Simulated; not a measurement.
# PtF2: relaxation step by step

Recipe of this trial structure of PtF2: close-packed anion layers stacked AB, with sites between them filled layer by layer (P3m1, No. 156) (elements of the layers in order: F F). The dimensions are guesses.

```yaml
crystal:
  lattice:
    - [3.00200, 0.00000, 0.00000]
    - [-1.50100, 2.59981, 0.00000]
    - [0.00000, 0.00000, 4.70568]
  atoms:
    - { symbol: Pt, position: [0.00000, 0.00000, 0.60835] }
    - { symbol: F, position: [0.00000, 0.00000, 0.00000] }
    - { symbol: F, position: [0.33333, 0.66667, 0.47518] }
```

These are results of DFT PBE+D3(BJ), scalar-relativistic, plane waves, PAW, not measurements. Cutoff 420 eV, Gaussian smearing, Γ-centred meshes. Cell and atoms relax first on a coarse mesh and then on a finer one. In between, the cell is made exact in the group found at 0.06 Å. In metals the finer mesh still leaves noise of several meV/atom or more. The steps can't lower the symmetry of their start. Collinear spin is switched on along the way, since trial moments persisted in a coarse test.

Steps on the 6×6×4 mesh (3 atoms, 19 steps). The free energy counts from the last step; some steps are skipped; the plane-wave basis is renewed at times, which shifts energy and pressure.

| step | ΔF (meV/atom) | V (Å³/atom) | P (GPa) | largest force component (eV/Å) |
| --- | --- | --- | --- | --- |
| 1 | 1536.5 | 12.24 | 77.66 | 8.158 |
| 2 | 671.7 | 13.63 | 25.43 | 4.008 |
| 4 | 320.6 | 13.70 | -5.57 | 2.543 |
| 5 | 257.1 | 13.78 | -10.99 | 2.804 |
| 7 | 86.3 | 12.46 | 2.55 | 2.522 |
| 8 | 61.2 | 12.20 | 2.41 | 0.287 |
| 9 | 61.4 | 12.05 | 0.44 | 0.369 |
| 11 | 57.5 | 12.31 | 0.02 | 0.015 |
| 12 | 25.7 | 12.31 | 3.28 | 0.091 |
| 13 | 12.4 | 12.53 | 1.85 | 0.062 |
| 15 | 7.7 | 12.99 | 0.03 | 0.027 |
| 16 | 1.8 | 12.99 | 0.36 | 0.031 |
| 18 | 1.5 | 13.28 | -0.15 | 0.036 |
| 19 | 0.0 | 13.28 | -0.10 | 0.035 |

The relaxed structure, after a last relaxation on the converged mesh:

```
Pt F
1.0
     2.77702    0.00000    0.00000
    -1.38851    2.40497    0.00000
     0.00000    0.00000    6.06648
Pt F
1 2
Direct
  0.00000 0.00000 0.68553
  0.00000 0.00000 0.99631
  0.33333 0.66667 0.40169
```

The symmetry stays P3m1 (No. 156). The volume per atom grows by 10.3 %, from 12.2 to 13.5 Å³. The shortest distance goes from 1.84 Å (Pt–F) to 1.89 Å (Pt–F). The ratio c/a of the conventional cell changes by a factor of 1.39. The energy falls by about 1.5 eV/atom (the start's value is from the coarse mesh). Around Pt lie 1 F at 1.89 Å and 3 F at 2.35 Å; around F on its first site lie 1 Pt at 1.89 Å and 9 F at 2.78–2.94 Å; F on its second site is surrounded by 3 Pt at 2.35 Å and 9 F at 2.78–2.94 Å.

For PtF2, the volume per atom is 13.5 Å³. The density is 9.6 g/cm³ and the energy over the elements is −0.36 eV/atom. The gap on the 18×18×8 mesh of the 3-atom cell is 0 eV (a metal) and the net moment per atom is 0.31 μB. The moment by site is Pt 0.4; F 0.1, 0.2 μB.

Formation energies are uncorrected and refer to the elements' standard structures at the same level (F₂ as a molecule).

The last run used collinear spin and Gaussian smearing of 0.10 eV. Spin–orbit coupling, which can matter for Pt, is left out. The magnetic state reached may not be the lowest. A structure relaxed within its symmetry needn't be a true minimum. In all, the 4 runs took 9.8 min on 1 thread of Arm Neoverse V2 (shared host). Site moments count only spheres around the atoms; the net moment includes the space between them.
